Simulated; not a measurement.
From ScF to YF

The calculation used DFT PBE, scalar-relativistic, plane waves, PAW. All cells share a 420 eV cutoff and Γ-centred k meshes spaced at most about 0.3 Å⁻¹ (about 0.25 or finer for metals, 2π included). No spin polarisation.

The zero of energy is the elements' standard structures at the same level (F₂ as a molecule); no fitted shifts are applied.

ScF in the litharge type (P4/nmm (No. 129); invented) has a = 3.495 Å, c = 5.196 Å, 15.87 Å³/atom, shortest distance 2.24 Å (Sc–F), formation energy -2.46 eV/atom, no gap on its mesh:

```cif
data_structure
_symmetry_space_group_name_H-M 'P 1'
_symmetry_Int_Tables_number 1
_cell_length_a 3.4953
_cell_length_b 3.4953
_cell_length_c 5.1960
_cell_angle_alpha 90.000
_cell_angle_beta 90.000
_cell_angle_gamma 90.000
_cell_volume 63.48
loop_
_atom_site_label
_atom_site_type_symbol
_atom_site_fract_x
_atom_site_fract_y
_atom_site_fract_z
_atom_site_occupancy
Sc1 Sc 0.50000 0.00000 0.72949 1
Sc2 Sc 0.00000 0.50000 0.27051 1
F1 F 0.50000 0.50000 0.00000 1
F2 F 0.00000 0.00000 0.00000 1
```

Q: The element Y takes the place of Sc, and the cell is relaxed in the same type. What changes?

A: YF (invented) has a = 3.712 Å, c = 5.738 Å, 19.76 Å³/atom, shortest distance 2.40 Å (Y–F), formation energy -2.59 eV/atom, no gap on its mesh. The volume per atom changes by +24.5 % and the formation energy by -0.13 eV/atom (from unrounded values). The covalent radius goes from 1.70 Å (Sc) to 1.90 Å (Y), a change of +0.20 Å, and the nearest contact of that site goes from 2.24 Å (Sc–F) to 2.40 Å (Y–F); the electronegativity goes from 1.36 to 1.22. The lowest form of ScF computed here is another, R-3m (invented), 28 meV/atom lower. It is spin-polarised. That form is held by weak contacts, which a level without dispersion describes poorly.

```cif
data_structure
_symmetry_space_group_name_H-M 'P 1'
_symmetry_Int_Tables_number 1
_cell_length_a 3.7115
_cell_length_b 3.7115
_cell_length_c 5.7380
_cell_angle_alpha 90.000
_cell_angle_beta 90.000
_cell_angle_gamma 90.000
_cell_volume 79.04
loop_
_atom_site_label
_atom_site_type_symbol
_atom_site_fract_x
_atom_site_fract_y
_atom_site_fract_z
_atom_site_occupancy
Y1 Y 0.50000 0.00000 0.73368 1
Y2 Y 0.00000 0.50000 0.26632 1
F1 F 0.00000 0.00000 0.00000 1
F2 F 0.50000 0.50000 0.00000 1
```

A cell with a lower form of its own composition isn't stable at this level. Some candidate types were left out of the draw beforehand, so a known form may be missing.
